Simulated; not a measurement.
Crystal: TiS.

```
Ti S
1.0
     3.60866    0.00000    0.00000
    -1.80433    3.12519    0.00000
     0.00000    0.00000    3.52187
Ti S
1 1
Direct
  0.00000 0.00000 0.00000
  0.66667 0.33333 0.50000
```

The cell comes from a database or a generator and needn't be the stable form of this composition.

Alike in all runs: program unnamed; functional r2SCAN; potentials or basis built-in PAW; cutoff 500 eV (not typed: the program's choice for these potentials); k mesh 6 × 6 × 5; occupations gaussian, width 0.05 eV.

The same cell was started in several ways:

| start | free energy over the lowest (meV/atom) | net moment (μB) | site or absolute moments (μB) | gap |
| --- | --- | --- | --- | --- |
| collinear spin, ferromagnetic start of up to 4 μB; fixed moment 4 | 2260.3 | 4.00 | Ti +2.11; S +0.88 | - |
| collinear spin, ferromagnetic start of up to 1 μB | 0.0 | 0.00 | absolute 0.00 | - |
| collinear spin, random start of up to 0.65 μB | 0.0 | 0.00 | absolute 0.00 | - |

Runs with fixed or held moments lie higher by the price of the constraint. A still lower state may exist.

Caveats: the magnetic or orbital state may not be the lowest; the cell is far from rest, so the order of the states can change on relaxing; the starting moments weren't kept (some runs); the total moment is fixed, so each spin has its own Fermi level (some runs).

Cost: 3 timed runs behind this (r2SCAN single point; inputs of 2 atoms) took 23 to 62 s of wall time each, on 2 threads of Intel Xeon at 2.5 GHz (Skylake/Cascade Lake). Launch command: `dft run input.yaml --threads 2 --pin off --max-ram 5632MiB --backend cpu --events-out ev --progress --plain --runs-dir out`. The hosts were shared, and the program was a development build.
